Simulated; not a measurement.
The calculation used an electronic-structure code, DFT PBE, scalar-relativistic, plane waves, PAW. All cells share a 420 eV cutoff and Γ-centred k meshes spaced at most about 0.3 Å⁻¹ (about 0.25 or finer for metals, 2π included). No spin polarisation.

Each guess is relaxed in cell and atoms at zero pressure, on a coarse mesh first where it starts far from rest and then on a converged one. The steps can't lower the symmetry of the start, but it can rise. Energies are static (0 K, no zero-point motion).

Two unrelaxed guesses for Sb5Se:

A.

```
Sb Se
1.0
     5.77715    0.00000    0.00000
    -2.88858    5.00316    0.00000
     0.00000    0.00000    5.49824
Sb Se
5 1
Direct
  0.33333 0.66667 0.50000
  0.00000 0.67079 0.00000
  0.67079 0.00000 0.00000
  0.32921 0.32921 0.00000
  0.66667 0.33333 0.50000
  0.00000 0.00000 0.50000
```

B.

```
Sb Se
1.0
     3.55079    0.00000    0.00000
     0.00000    3.55079    0.00000
     0.00000    0.00000   15.04102
Sb Se
5 1
Direct
  0.50000 0.50000 0.33448
  0.50000 0.50000 0.66552
  0.00000 0.00000 0.17599
  0.00000 0.00000 0.82401
  0.00000 0.00000 0.50000
  0.50000 0.50000 0.00000
```

Question: Which guess leads to the lower structure, and by how much?

Answer: B ends lower, by 54 meV/atom. A: P-62m at 26.5 Å³/atom → P-62m at 26.6 Å³/atom; B: P4/mmm at 31.6 Å³/atom → P4/mmm at 26.2 Å³/atom. Counting Sb atoms around Se (those within 1.25 times the shortest such distance or 1.15 times the sum of covalent radii; a plus sign parts nearer from farther groups; the shortest distance is added where it is long for a bond), the end of A has Se 12 from 3.2 Å and the end of B has Se 8+2 from 3.2 Å. End of A. Conventional cell: a = 5.947 Å, c = 5.212 Å. Around Sb on a site of symmetry -6 lie 9 Sb at 3.34–3.43 Å and 3 Se at 3.43 Å; Sb on a site of symmetry m2m has 2 Sb at 3.09 Å, 2 Se at 3.16 Å, 4 Sb at 3.34 Å and 4 Sb at 3.62 Å; Se has 6 Sb at 3.16 Å and 6 Sb at 3.43 Å. End of B. Conventional cell: a = 3.743 Å, c = 11.244 Å. Sb on a site of symmetry 4mm has 8 Sb at 3.24–3.30 Å, 1 Se at 3.66 Å and 5 Sb at 3.74–3.93 Å; Sb on a second site of symmetry 4mm has 4 Se at 3.20 Å, 4 Sb at 3.24 Å and 6 Sb at 3.59–3.83 Å; around Se lie 8 Sb at 3.20 Å, 2 Sb at 3.66 Å and 4 Se at 3.74 Å; 1 more site not described.

Ends held by symmetry can be saddle points. Neither end is the lowest form computed: that has space group P-6m2 (No. 187) and lies 86 meV/atom below the better end. Even the lowest of the cells shown lies +0.21 eV/atom against the elements. Spin–orbit coupling, which can matter for Sb, is left out. Some structure types and database cells were kept out of the candidates from the start, so a known form may be missing.
